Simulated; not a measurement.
This input for antiperovskite-structured Ca3SnO was spoiled on purpose:

```yaml
crystal:
  lattice:
    - [4.8429229809, 0.0, 0.0]
    - [0.0, 4.8429229809, 0.0]
    - [0.0, 0.0, 4.8429229809]
  atoms:
    - { symbol: Ca, position: [0.0, 0.5, 0.5] }
    - { symbol: Ca, position: [0.5, 0.0, 0.5] }
    - { symbol: Ca, position: [0.5, 0.5, 0.0] }
    - { symbol: Sn, position: [0.0, 0.0, 0.0] }
    - { symbol: O, position: [0.5, 0.5, 0.5] }
basis:
  ecutwfc: 420
  ecutrho_ratio: 4
kpoints:
  mp_grid: { grid: [1, 1, 1] }
hamiltonian:
  xc: pbe
scf:
  occupations: { method: gaussian, width: 0.05 }
  max_iter: 50
output:
  forces: true
  stress: true
magnetization:
  noncollinear: true
  spin_orbit: true
```

Launched as:
```sh
dft run input.yaml --threads 4 --pin off --max-ram 7168MiB --backend cpu --events-out ev --progress --plain --runs-dir out
```

Q: What is wrong with it?

A: One k-point for a small cell. Against the sound input: kpoints.mp_grid.grid: [6, 6, 6] → [1, 1, 1] (the cap on iterations is only a precaution).

What the program printed:

SCF trace (energy estimate counted from the last row):
```tsv
iteration	ΔE (eV)	density residual (eV)	M (μB)
1	-3.035	1.51e1	0.00e0
2	-0.672	3.58e0	0.00e0
3	-0.026	1.45e0	0.00e0
4	-1.061	8.55e0	0.00e0
5	-0.389	6.73e0	0.00e0
6	-1.613	1.04e1	0.00e0
7	-0.050	1.71e0	0.00e0
8	-0.051	1.11e0	0.00e0
9	-0.014	4.43e-1	0.00e0
10	-0.011	3.73e-1	0.00e0
11	-2.4e-03	7.87e-2	0.00e0
…	…	…	…
14	3.9e-05	1.35e-5	0.00e0
15	0.000	3.15e-6	0.00e0
16	0.000	1.79e-7	0.00e0
17	0.000	1.70e-9	0.00e0
```

```
SCF 1 converged in 17 iterations: F = -12038.820776 eV  dr2 = 1.70e-9
SCF converged after 17 iterations
Magnetization: |M| = 0.0000 μB,  M = (+0.0000, +0.0000, +0.0000) μB
Absolute magnetization: 0.0000 μB (∫|m|)
  site 0: m = (+0.0000, +0.0000, +0.0000) μB, |m| = 0.0000 μB  (R = 1.00 Å)
  site 1: m = (+0.0000, +0.0000, +0.0000) μB, |m| = 0.0000 μB  (R = 1.00 Å)
  site 2: m = (+0.0000, +0.0000, +0.0000) μB, |m| = 0.0000 μB  (R = 1.00 Å)
  site 3: m = (+0.0000, +0.0000, +0.0000) μB, |m| = 0.0000 μB  (R = 1.41 Å)
  site 4: m = (+0.0000, +0.0000, +0.0000) μB, |m| = 0.0000 μB  (R = 1.00 Å)
Free energy (F): -12038.820776 eV
E sigma→0 (E₀):  -12038.768905 eV
Entropy (-TS):   -0.103743 eV (-20.749 meV/atom)
Fermi energy:    9.259269 eV
--- Forces (eV/Å), atoms counted from 1 ---
  atom   1  Ca     0.00000000     0.00000000     0.00000000
  atom   2  Ca     0.00000000     0.00000000     0.00000000
  atom   3  Ca     0.00000000     0.00000000     0.00000000
  atom   4  Sn     0.00000000     0.00000000     0.00000000
  atom   5  O      0.00000000     0.00000000     0.00000000
--- Stress (GPa, compression-positive) ---
       12.945557       0.000000       0.000000
        0.000000      12.945557       0.000000
        0.000000       0.000000      12.945557
  P = ⅓ Tr σ = 12.9456 GPa (129.456 kbar)
```

The run converged all the same; its pressure of 13 GPa shows the fault against the sound run's. Its energy lies 2274 meV/atom from the sound one. Run time: 1.3 s on 4 threads of Arm Neoverse V2, with other jobs on the host, peak memory 0.46 GiB. The run before the change (PBE with spin–orbit coupling, 420 eV, 6×6×6 mesh) gave:

```tsv
run	P (GPa)	gap on the mesh (eV)	cell moment (μB)	largest force component (eV/Å)
sound	0.0	0.20	0.00 (no moment typed)	0.000
spoiled	12.9	0.03	0.00 (no moment typed)	0.000
```

The start was a prototype's sites filled with these elements; the Crystallography Open Database holds the compound in this structure.
